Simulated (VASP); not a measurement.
# GeH₄: convergence, NMR shieldings

GeH₄, molecule in box, 5 atoms in the cell. PBE, GIPAW shieldings; PAW potentials Ge_d, H (PBE set). VASP 6.6.1.

Wanted: isotropic shielding within 3 ppm; span within 6 ppm.

Isolated molecule: yes.

POSCAR of the starting run:
```
GeH4
1.0
   10.3900000000      0.0000000000      0.0000000000
    0.0000000000     10.2100000000      0.0000000000
    0.0000000000      0.0000000000     10.2400000000
Ge H
1 4
Direct
    0.5043743927      0.4657737551      0.5213085957
    0.6148652531      0.3916895162      0.5877734316
    0.3851347469      0.4628256572      0.6096093770
    0.4726804639      0.4002301665      0.3903906230
    0.5447690029      0.6083104838      0.4974707012
```

The series start from ENCUT (eV): 500; Vacuum around the molecule (Å): 8; EDIFF (eV): 1e-8; PREC: Accurate; Projectors: LREAL = F, NLSPLINE = T; LNMR_SYM_RED: yes; ALGO: Normal. Each series keeps the choices made before it, and each single choice may use up half of a tolerance.

## ENCUT (eV)

| ENCUT (eV) | Isotropic shielding, largest deviation (ppm) | Span, largest deviation (ppm) | Time (s) |
|---|---|---|---|
| 350 | 7.0 | 0.0 | 51 |
| 400 | 7.5 | 0.1 | 82 |
| 500 | 2.2 | 0.0 | 121 |
| 550 | 0.2 | 0.0 | 117 |
| 650 | 0.9 | 0.0 | 186 |
| 750 (reference) | 0.0 | 0.0 | 240 |

## Vacuum around the molecule (Å)

| Vacuum around the molecule (Å) | Isotropic shielding, largest deviation (ppm) | Span, largest deviation (ppm) |
|---|---|---|
| 6 | 20.0 | 4.3 |
| 8 | 1.6 | 0.1 |
| 10 | 0.1 | 0.0 |
| 12 (reference) | 0.0 | 0.0 |

## EDIFF (eV)

| EDIFF (eV) | Isotropic shielding, largest deviation (ppm) | Span, largest deviation (ppm) | Time (s) |
|---|---|---|---|
| 0.0001 | 31.8 | 5.7 | 146 |
| 1e-5 | 18.8 | 11.3 | 185 |
| 1e-6 | 1.9 | 1.7 | 202 |
| 1e-7 | 2.0 | 0.5 | 232 |
| 1e-8 | 0.9 | 0.0 | 229 |
| 1e-9 (reference) | 0.0 | 0.0 | 286 |

## PREC

| PREC | Isotropic shielding, largest deviation (ppm) | Span, largest deviation (ppm) | Time (s) |
|---|---|---|---|
| Accurate | 0.0 | 0.0 | 229 |
| Normal | 0.0 | 0.0 | 114 |

## Projectors

| Projectors | Isotropic shielding, largest deviation (ppm) | Span, largest deviation (ppm) | Time (s) |
|---|---|---|---|
| LREAL = F, NLSPLINE = T | 0.0 | 0.0 | 114 |
| LREAL = Auto | 0.0 | 0.0 | 87 |
| LREAL = F, NLSPLINE = F | 0.0 | 0.0 | 129 |

## LNMR_SYM_RED

| LNMR_SYM_RED | Isotropic shielding, largest deviation (ppm) | Span, largest deviation (ppm) | Time (s) |
|---|---|---|---|
| yes | 0.0 | 0.0 | 114 |
| no | 0.0 | 0.0 | 131 |

## ALGO

| ALGO | Isotropic shielding, largest deviation (ppm) | Span, largest deviation (ppm) | Time (s) |
|---|---|---|---|
| Normal | 0.0 | 0.0 | 114 |
| Fast | 0.0 | 0.0 | 134 |
| All | 0.0 | 0.0 | 136 |

## Question

The rows run from the loosest to the tightest (no order: PREC, projectors, LNMR_SYM_RED, ALGO). For each series: choose the loosest value from which every tighter one stays within half of the tolerance; where there is no order, keep the first row unless others stay within half of the tolerance and take at least 30 % less time, and then take the fastest.

## Answer

- ENCUT (eV): 550
- Vacuum around the molecule (Å): 10
- EDIFF (eV): 1e-8
- PREC: Normal
- Projectors: LREAL = F, NLSPLINE = T
- LNMR_SYM_RED: yes
- ALGO: Normal

A joint check of all choices isn't shown.

## The input

INCAR:
```
GGA = PE
PREC = Normal
ENCUT = 550
EDIFF = 1E-8
LREAL = F
LASPH = T
ALGO = Normal
NELM = 120
LWAVE = F
LCHARG = F
LCHIMAG = T
LNMR_SYM_RED = T
NLSPLINE = T
ISMEAR = 0
SIGMA = 0.01
```

KPOINTS:
```
k-points
0
Gamma
  1 1 1
```

POSCAR:
```
GeH4
1.0
   12.3900000000      0.0000000000      0.0000000000
    0.0000000000     12.2100000000      0.0000000000
    0.0000000000      0.0000000000     12.2400000000
Ge H
1 4
Direct
    0.5036682760      0.4713800197      0.5178267990
    0.5963236465      0.4094307912      0.5734313676
    0.4036763535      0.4689148206      0.5916993480
    0.4770903971      0.4165724816      0.4083006520
    0.5375423680      0.5905692088      0.4978839853
```

Commands:
```
cat potpaw_PBE.64/Ge_d/POTCAR potpaw_PBE.64/H/POTCAR > POTCAR
mpirun -np 4 vasp_std > vasp.out
```

The chosen input took VASP 6.6.1 114 s on 4 cores (Intel Xeon 6975P-C (Granite Rapids)), a shared host.

## An input that fails: smearing far too wide

It runs to its end, but against the unchanged starting input it is off by 130.1 ppm in the isotropic shielding, 7.6 ppm in the span.

Changes against the starting input:
```
- ISMEAR = 0
- SIGMA = 0.01
+ ISMEAR = 2
+ SIGMA = 2.0
```
